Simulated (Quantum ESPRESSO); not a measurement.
# TiCl2 in Quantum ESPRESSO: the effect of functional

TiCl2:

```xyz
3
Lattice="3.3621 -2.0610 0.0000 3.3621 2.0610 0.0000 -0.0033 0.0000 4.7412" Properties=species:S:1:pos:R:3 pbc="T T T"
Ti    0.0000    0.0000    0.0000
Cl    4.6246    0.0000    1.3697
Cl    2.0962    0.0000    3.3715
```

The cell comes from a database or a generator and needn't be the stable form of this composition.

Alike in all runs:

- Program: Quantum ESPRESSO 7.5
- Task: single point
- Potentials or basis: SPMS 1.0 PBE
- Cutoff: 952 eV
- Density cutoff: 3810 eV
- k mesh: 5 × 5 × 4
- Occupations: gaussian, width 0.05 eV
- Spin: collinear spin, ferromagnetic start
- Starting moments: [2.0, 0.0, 0.0] μB
- Hubbard terms: Ti d U = 5 eV

Question: One run gave: gap on the mesh 3.58 eV; pressure 5.4 GPa. Which functional did it use?
A. RPBE
B. LDA
C. PBE
D. PW91
E. revPBE

Answer: E.

| functional | gap on the mesh (eV) | pressure (GPa) |
| --- | --- | --- |
| LDA | 2.86 | -2.1 |
| PBEsol | 3.13 | 0.4 |
| PBE | 3.41 | 3.4 |
| revPBE | 3.58 | 5.4 |
| RPBE | 3.63 | 6.0 |
| PW91 | 3.41 | 3.3 |

Caveats: an odd mesh through Γ misses points on the zone boundary, where band edges often lie; the potentials were made for another functional, which shifts forces and pressure (some runs); forces of over 1 eV/Å show positions far from the minimum, so gaps and moduli don't describe the material at rest (some runs).

Wall times with 3 atoms in the input: PBE+U single point, 85 s; PW91+U single point, 86 s; RPBE+U single point, 90 s; PBEsol+U single point, 99 s; LDA+U single point, 1.9 min. They ran on 2 MPI ranks of Arm Neoverse V1. Launch command of the longest: `OMP_NUM_THREADS=1 mpirun -n 2 pw.x -nk 2 -in pw.in > pw.out`. The times give a sense of scale, and aren't a controlled comparison. The hosts were shared with other jobs.
